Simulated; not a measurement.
5 guesses for Si4PI and where they end

Theory: DFT PBE, scalar-relativistic, plane waves, PAW. Settings: cutoff 420 eV, Γ-centred meshes spaced at most about 0.3 Å⁻¹, and about 0.25 Å⁻¹ or finer for metals (2π included), Gaussian smearing. No spin polarisation in the final relaxations.

Each guess was relaxed in cell and atoms at zero pressure, within the symmetry of its start. These are static total energies at zero pressure. Coordination counts P or Si atoms around I (for each partner element, those within 1.25 times its shortest distance or 1.15 times the sum of covalent radii, where it is the nearest in units of that sum or under 1.3; a plus sign parts groups by distance over the sum of covalent radii; the shortest distance is added where it exceeds 1.18 times the sum of covalent radii).

| guess | made from | start group | V start (Å³/atom) | end group | V end (Å³/atom) | coordination at the end | gap on mesh (eV) | E over the lowest end (meV/atom) |
| --- | --- | --- | --- | --- | --- | --- | --- | --- |
| 1 | random cell | P6/mmm | 23.9 | P6/mmm | 40.7 | I 6+2 | 0 | 998 |
| 2 | TmAlNi4 type | P-6m2 | 22.2 | ? | ? | ? | ? | ? |
| 3 | YbInCu4 type | F-43m | 19.3 | F-43m | 18.3 | I 12 from 3.2 Å | 0 | 446 |
| 4 | Si4MoW type | P4/mmm | 17.6 | P4/mmm | 19.6 | I 10 from 3.6 Å | 0 | 59 |
| 5 | Na4TeSe type | P4/mmm | 25.2 | P4/mmm | 20.2 | I 8 from 3.5 Å | 0 | 0 |

Guess 2 as it starts:

```
Si P I
1.0
     5.85493    0.00000    0.00000
    -2.92747    5.07052    0.00000
     0.00000    0.00000    4.49265
Si P I
4 1 1
Direct
  0.66667 0.33333 0.00000
  0.99631 0.49815 0.50000
  0.50185 0.49815 0.50000
  0.50185 0.00369 0.50000
  0.33333 0.66667 0.00000
  0.00000 0.00000 0.00000
```

Question: Fill in the missing row: what does this guess relax into, and where does it rank?

Answer: It ends in space group P-6m2 (No. 187), with a = 6.214 Å, c = 3.450 Å, 19.2 Å³/atom and no gap. It lies 59 meV/atom over the lowest end, above guess 5 and within the noise of guess 4. Counting P or Si atoms around I, this end has I 15 from 3.6 Å and the lowest (guess 5) has I 8 from 3.5 Å. This end holds Si–Si chains (shortest 2.50 Å); the lowest (guess 5) holds Si–Si nets (shortest 2.48 Å).

```yaml
crystal:
  lattice:
    - [6.21429, 0.00000, 0.00000]
    - [-3.10714, 5.38173, 0.00000]
    - [0.00000, 0.00000, 3.44999]
  atoms:
    - { symbol: Si, position: [0.66667, 0.33333, 0.00000] }
    - { symbol: Si, position: [0.00358, 0.50179, 0.50000] }
    - { symbol: Si, position: [0.49821, 0.50179, 0.50000] }
    - { symbol: Si, position: [0.49821, 0.99642, 0.50000] }
    - { symbol: P, position: [0.33333, 0.66667, 0.00000] }
    - { symbol: I, position: [0.00000, 0.00000, 0.00000] }
```

Energies over the elements count from the elements' standard structures at the same level, with no fitted energy shifts. The references include black phosphorus.

Question: Is the lowest end bound against the elements?

Answer: No: its formation energy is +0.43 eV/atom. A positive value: parting into the elements would lower its energy.

For metals, differences of a few meV/atom aren't resolved. No dispersion correction is applied, so the spacing and binding between layers, chains or molecules are poorly described (P4/mmm at 19.6 Å³/atom, P6/mmm), and this can change margins and order among such cells. Spin–orbit coupling, which can matter for I, is left out. A magnetic state wasn't ruled out in cells without spin, among them F-43m, P6/mmm. The reference forms of I and P are held partly by dispersion forces, which this level lacks. Cells relaxed within their symmetry can be saddle points. A lower structure may well exist outside this small set. Some types were kept out of the candidates beforehand, so the set may lack a known form.

Time and hardware: 5 of the runs behind this (PBE cell relaxation; inputs of 6 atoms) took 91 s to 21 min of wall time each (median 2.2 min), on one thread of Arm Neoverse N1. Launch command: `dft run input.yaml --threads 1 --pin off --max-ram 2560MiB --backend cpu --events-out ev --progress --plain --runs-dir out`. The hosts were shared with other jobs. The program was a development build.
